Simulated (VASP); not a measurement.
**Results of a VASP single-point calculation on TlCl (strained rocksalt)**

POSCAR

```
Tl Cl
 1.0000000000000000
     0.0000000000000000    3.2163560132000000    3.2163560132000000
     3.1002455610999999    0.0000000000000000    3.2163560132000000
     3.1002455610999999    3.2163560132000000    0.0000000000000000
 Tl  Cl
   1   1
Cartesian
  0.0000000000000000  0.0000000000000000  0.0000000000000000
  3.1002455610999999  3.2163560132000000  3.2163560132000000
```

```yaml
gap_between_bands_v_and_c: 2.27 eV
least_direct_gap: 2.27 eV
```

Band v is the last that the valence electrons fill when counted band by band, and c is the next. Levels in eV from the top of v:

```tsv
point	v−1	v	c	c+1
Γ	-2.03	-2.03	6.81	6.81
X	-2.65	-2.45	4.89	6.15
K	-2.28	-1.43	4.33	4.83
L	-1.86	0.00	2.27	4.58
W	-2.89	-0.86	4.42	4.87
```

Task: Which of these levels of theory gave these results?
A. PBE
B. LDA
C. r²SCAN
D. PBE with spin–orbit coupling
E. PBEsol
F. PBE0
G. HSE06

Result: A.

The INCAR was:

```
NBANDS = 17
ISMEAR = -1
EDIFF = 1E-7
IBRION = -1
LELF = .TRUE.
NSW = 0
LWAVE = .FALSE.
ISIF = 2
SIGMA = 0.02
NELM = 120
LREAL = .FALSE.
GGA = PE
ENCUT = 520
LCHARG = .TRUE.
PREC = Accurate
LASPH = .TRUE.
```

Cost: the PBE single point behind this (2 atoms in its input) needed 79 s of wall time on one MPI rank of Intel Xeon Platinum 8488C. The command was `mpirun -np 1 vasp_std`. The host was shared with other jobs, which can slow a run.
